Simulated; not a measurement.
Level of theory: DFT PBE, scalar-relativistic, plane waves, PAW. All cells share a 420 eV cutoff and Γ-centred k meshes spaced about 0.3 Å⁻¹ or finer (0.25 for metals, 2π included). No spin polarisation.

All energies are static (0 K, no zero-point motion).

Compare these two cells of HfBi3O, each relaxed at this level.

A.

```cif
data_structure
_symmetry_space_group_name_H-M 'P6/mmm'
_symmetry_Int_Tables_number 191
_cell_length_a 6.6080
_cell_length_b 6.6080
_cell_length_c 3.8677
_cell_angle_alpha 90.000
_cell_angle_beta 90.000
_cell_angle_gamma 120.000
_cell_volume 146.26
loop_
_atom_site_label
_atom_site_type_symbol
_atom_site_symmetry_multiplicity
_atom_site_Wyckoff_symbol
_atom_site_fract_x
_atom_site_fract_y
_atom_site_fract_z
_atom_site_occupancy
Hf1 Hf 1 b 0.00000 0.00000 0.50000 1
Bi1 Bi 3 g 0.50000 0.00000 0.50000 1
O1 O 1 a 0.00000 0.00000 0.00000 1
```

B.

```cif
data_structure
_symmetry_space_group_name_H-M 'P4/nmm:1'
_symmetry_Int_Tables_number 129
_cell_length_a 3.6324
_cell_length_b 3.6324
_cell_length_c 19.8047
_cell_angle_alpha 90.000
_cell_angle_beta 90.000
_cell_angle_gamma 90.000
_cell_volume 261.31
loop_
_atom_site_label
_atom_site_type_symbol
_atom_site_symmetry_multiplicity
_atom_site_Wyckoff_symbol
_atom_site_fract_x
_atom_site_fract_y
_atom_site_fract_z
_atom_site_occupancy
Hf1 Hf 2 c 0.00000 0.50000 0.94044 1
Bi1 Bi 2 c 0.50000 0.00000 0.57108 1
Bi2 Bi 2 c 0.50000 0.00000 0.83673 1
Bi3 Bi 2 c 0.00000 0.50000 0.67190 1
O1 O 2 a 0.50000 0.50000 0.00000 1
```

**Question.** Which is lower in energy, and by how much?

**Answer.** B is lower, by 243 meV/atom. A has space group P6/mmm (No. 191), 29.3 Å³/atom and no gap on its mesh; B has space group P4/nmm (No. 129), 26.1 Å³/atom and no gap. Counting Bi or Hf atoms around O (for each partner element, those within 1.25 times its shortest distance or 1.15 times the sum of covalent radii, where it is the nearest in units of that sum or under 1.3), A has O 2 and B has O 4. Both come from trial cells of a structure search.

These runs have no spin–orbit coupling, which can matter for Bi and Hf. A magnetic state wasn't ruled out in cells without spin, among them P6/mmm. Cells relaxed within their symmetry can be saddle points.

Wall times, where recorded: PBE cell relaxation (2 runs, 5 to 10 atoms), 80 s to 8.8 min each on one thread; PBE phonon run, 16 min on 3 threads. They ran on Arm Neoverse V2. Launch command of the longest: `dft run input.yaml --threads 3 --pin off --max-ram 7680MiB --backend cpu --events-out ev --progress --plain --runs-dir out`. Each time covers all that its run computed. The hosts were shared with other jobs. The program was a development build.
